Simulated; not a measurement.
# ThNCl (PbFCl-type structure)

Level of theory: DFT, r²SCAN, scalar-relativistic, no spin polarisation; plane waves to 500 eV with PAW datasets, Γ-centred 6×6×4 mesh, 0.05 eV Gaussian smearing; PAW files: the program's generated set soft_2.

```
CELL_PARAMETERS angstrom
4.08775 0.00000 0.00000
0.00000 4.08775 0.00000
0.00000 0.00000 7.01615
ATOMIC_POSITIONS crystal
Th 0.50000 0.00000 0.16451
Th 0.00000 0.50000 0.83549
N 0.00000 0.00000 0.00000
N 0.50000 0.50000 0.00000
Cl 0.50000 0.00000 0.62284
Cl 0.00000 0.50000 0.37716
```

This is a trial structure made by placing the elements on a prototype's sites, so it needn't be the stable form.

Cell and atoms are those of this level's equilibrium.

```
Space group                                           : P4/nmm (No. 129)
Volume                                                : 19.54 Å³/atom
Band gap                                              : 2.82 eV
Smallest direct gap                                   : 3.17 eV
f electrons (orthogonalised atomic orbitals)          : Th 0.69
Formation energy from the elements (0 K, uncorrected) : -2.44 eV/atom
Elastically stable                                    : yes
```

What does r²SCAN give for the Poisson's ratio?

0.28.

Estimate the shear modulus (Hill) at this level of theory (r²SCAN).

45 GPa.

Estimate the Bader charges at this level of theory (r²SCAN).

Th 2.50; N -1.71; Cl -0.79 e.

Within 0.6 eV of the edges the projected states are 69 % N 2p at the top of the valence band and 60 % Th 5f at the bottom of the conduction band. The valence edge mixes anion p with metal states, so the bond is partly covalent and the gap isn't a plain transfer from N to Th.

Bader charges against formal ones: Th +2.50 (+4), N −1.71 (−3), Cl −0.79 (−1). The cations give up 62 % of the formal charge; Bader charges stay under formal ones because the anions' density reaches into the cations' basins, the more so the higher the formal charge and the softer the anion.

Semilocal functionals underestimate band gaps, commonly by a third or more. Scalar-relativistic only: spin–orbit splittings of the heavy atoms' levels are missing.

Wall time of the runs with 6 atoms in the input, where recorded: r2SCAN single point, 15 s; r2SCAN fixed-volume relaxation (5 runs), 12 to 27 s each; r2SCAN elastic-constant run, 2.3 min. They ran on 8 threads (processor not recorded). The times give a sense of scale, and aren't a controlled comparison. The program was a development build.
